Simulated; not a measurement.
**Settings compared: Ga₂Cu**

Run with:

```bash
dft run input.yaml --threads 1 --pin off --max-ram 2560MiB --backend cpu --events-out ev --progress --plain --runs-dir out
```

Input:

```yaml
crystal:
  lattice:
    - [2.79594, 0.00757, 0.023559]
    - [0.00757, 2.771919, -0.046598]
    - [0.048609, -0.096144, 5.69704]
  atoms:
    - { symbol: Ga, position: [0.481004, 0.482971, 0.312367] }
    - { symbol: Ga, position: [0.540634, 0.58002, 0.743856] }
    - { symbol: Cu, position: [0.926876, 0.02574, 0.98448] }
kpoints:
  mp_grid: { grid: [6, 6, 3], shift: [0.5, 0.5, 0.5] }
magnetization:
  spin_polarized: false
scf:
  occupations: { method: fermi_dirac }
hamiltonian:
  pseudopotentials: { kind: paw }
  xc: pbe
basis:
  ecutwfc: 420
output:
  forces: true
  stress: true
  eigenvalues: true
```

Origin of the cell: a strained cell with displaced atoms, so it need not be a known compound.

The smearing width isn't typed, so it takes its default of 0.1 eV.

Output of this run (shortened):

```
Pseudopotentials: kind: paw
Pseudopotential: Ga, paw, valence charge 13, recommended cutoff 420 eV (normal), Ga.paw
Pseudopotential: Cu, paw, valence charge 19, recommended cutoff 420 eV (normal), Cu.paw
Functional definition: PBE
  exchange = pbe_x(kappa = kappa, mu = beta*pi^2/3)
  correlation = pbe_c(beta = beta)
Crystal: 3 atoms, lattice volume = 44.137 Å³
Basis set: ecut = 420 eV, 887 PW (Γ), exchange–correlation on 40×40×80 points (8 copies of the dense FFT grid, shifted against one another)
Bands: 27, of which v1, the nominal top of the filled ones, is band 23 counted from 1 (22 counted from 0)
Symmetry: 1 space group operations
Space group: P1 (ITA 1), of the structure as read, at distance tolerance 3.5e-5 Å
k-points: 54 of 108 (time reversal used)
[… 4 lines left out …]
Initial density: superposition of atomic densities (neutral atoms: chi_scale 0, normalization atom), corrected by the library's trained network
Functional: x = pbe(κ = 0.804, μ = 0.219515), c = pbe(β = 0.066725)
SCF iter   1: F=—  HF=-14190.763434 eV  Δρ=3.14e-3  dr2=3.09e-3
SCF iter   2: F=—  HF=-14190.763213 eV  Δρ=2.18e-3  dr2=1.49e-3
SCF iter   3: F=—  HF=-14190.762975 eV  Δρ=1.37e-3  dr2=6.68e-4
SCF iter   4: F=—  HF=-14190.762918 eV  Δρ=4.48e-4  dr2=1.02e-4
SCF iter   5: F=—  HF=-14190.762916 eV  Δρ=2.36e-4  dr2=2.72e-5
SCF iter   6: F=—  HF=-14190.762909 eV  Δρ=6.91e-5  dr2=3.69e-6
SCF iter   7: F=—  HF=-14190.762908 eV  Δρ=3.43e-5  dr2=6.46e-7
SCF iter   8: F=-14190.762909 eV  HF=-14190.762909 eV  Δρ=7.91e-6  dr2=6.25e-8
SCF 1 converged in 8 iterations: F = -14190.762909 eV  dr2 = 6.25e-8
SCF converged after 8 iterations
Free energy (F): -14190.762909 eV
Harris-Foulkes:  -14190.762909 eV  (|F-HF|=2.78e-8)
Internal energy: -14190.729463 eV  (E = F + TS)
E sigma→0 (E₀):  -14190.746186 eV
Entropy (-TS):   -0.033446 eV (-11.149 meV/atom)
Fermi energy:    13.478036 eV
--- Per-component energies (eV) ---
  E_band       = -432.094290
  E_kinetic    = 534.941992
  E_local      = -8652.870983  (includes V_loc(G=0)·N_el)
  E_nonlocal   = 1235.301079
  E_hartree    = 3975.593578
  E_xc         = -230.793554
  E_vxc        = -235.533383  (∫ρ·V_xc dr)
  E_paw        = -5635.318450  (= ΣΔE_a)
  E_vpaw       = -1265.112873  (= ΣTr[D̂ρ^β])
  E_aug_tail   = 0.000074  (compensation charges beyond the density's cutoff)
  E_ewald      = -5417.583199
  E_smearing   = -0.033446  (= −TS)
  Σ components = -14190.762909   (vs F -14190.762909, Δ=0.00e0)
--- Forces (eV/Å), atoms counted from 1 ---
  atom   1  Ga    -0.167018     0.054293    -0.373812
  atom   2  Ga    -1.545868    -1.199680    -2.321466
  atom   3  Cu     1.712865     1.145368     2.695221
  max |Σ_I F_I| component: 5.68e-5 eV/Å
--- Stress (GPa, compression-positive) ---
       10.912092       3.218147       6.903138
        3.218146      13.456054       7.137499
        6.903138       7.137499      19.309516
  P = ⅓ Tr σ = 14.5592 GPa (145.592 kbar)
```

The same input was run again with these changes:

1. `basis.ecutwfc` 420 → "400 eV"; `scf.convergence.dr2_threshold` default → 0.0001
2. `hamiltonian.pseudopotentials` { kind: paw } → { kind: nc, accuracy: standard }
3. `basis.ecutwfc` 420 → "450 eV"

| run | end | SCF iterations | P (GPa) | max force component (eV/Å) | gap on mesh (eV) | moment (μB) | ΔE(σ→0) (meV/atom) |
| --- | --- | --- | --- | --- | --- | --- | --- |
| base | converged | 8 | 14.56 | 2.695 | none | – | 0 |
| 1 | converged | 6 | 14.56 | 2.696 | none | – | 0.54 |
| 2 | converged | 11 | -0.09 | 2.560 | none | – | – |
| 3 | converged | 8 | 14.55 | 2.695 | none | – | -0.83 |

Energies are compared only where functional, datasets, charge and starting cell are the same.

Caveats of the base run: no moments, though an odd count or open d shells may carry them; the k mesh is coarse if the cell is a metal.

Run 1: the SCF threshold is loose for forces; the cutoff lies below the datasets' advice.
Run 2: the cutoff lies below the datasets' advice.

Time of the base run: 11 s on 1 thread of Arm Neoverse N1, on a shared host, peak memory 0.36 GiB, from the program's own first density.
